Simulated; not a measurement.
In3As2N (ordering on zincblende) by several functionals

All numbers come from a plane-wave code. These are computed values for a non-magnetic cell that may be hypothetical; none is a measurement.

The cell is In3As2N as one 6-atom ordering (Imm2) on the zincblende lattice; cell and atoms were relaxed with r2SCAN. Space group Imm2 (No. 44), orthorhombic; a = 4.042 Å, b = 12.261 Å, c = 5.672 Å in the conventional setting, 23.42 Å³ an atom. N has 4 In at 2.17–2.29 Å; In has 2 N at 2.29 Å and 2 As at 2.63 Å; As has 4 In at 2.60–2.65 Å; In has 1 N at 2.17 Å and 3 As at 2.60–2.65 Å.

```
CELL_PARAMETERS angstrom
-2.02092 6.13031 2.83620
2.02092 -6.13031 2.83620
2.02092 6.13031 -2.83620
ATOMIC_POSITIONS crystal
N 0.00343 0.00343 0.00000
In 0.19429 0.69429 0.50000
As 0.33107 0.99478 0.33629
In 0.63705 0.78135 0.85570
As 0.65850 0.99478 0.66371
In 0.92566 0.78135 0.14430
```

Relaxed lattice by functional, symmetry kept:
```
functional  k mesh  a (Å)   b (Å)  c (Å)  volume (Å³/atom)
       PBE   8×8×8  4.082  12.395  5.757             24.27
    r2SCAN   8×8×8  4.042  12.261  5.672             23.42
```

On this one geometry the levels give:

| level | k mesh | gap (eV) | kind | edges | least direct gap (eV) | rough cost |
| --- | --- | --- | --- | --- | --- | --- |
| PBE | 8×8×8 | none (overlap 0.06) | – | – | – | 80 core-seconds |
| PBE+SOC | 8×8×8 | none (overlap 0.02) | – | – | – | 8 core-minutes |
| r2SCAN | 8×8×8 | 0 | – | – | – | 120 core-seconds |

All runs use a smearing of 0.02 eV.
Wave cutoffs: 420 eV, 500 eV (r2SCAN).
Points off the special ones are mesh points or PBE's searched band edges, reused at the other levels.
Costs come from shared machines and give only the order; PBE's includes the band path. The runs had 4 threads of Intel(R) Xeon(R) Platinum 8259CL CPU @ 2.50GHz (Skylake/Cascade Lake), on a shared host.

With r2SCAN the gap closes, the bands meeting at Γ–X (0.25 of the way from Γ). PBE+SOC gives no gap: the lowest nominally empty band dips 0.02 eV below the top of the last filled one (its bottom at S–Γ (0.80 of the way from S), the top at Γ–X (0.50 of the way from Γ)), so the cell is a metal or semimetal at this level.

No level opens a gap, but no hybrid is among them, and semilocal functionals can close a real gap.

Only the levels marked +SOC include spin-orbit coupling.
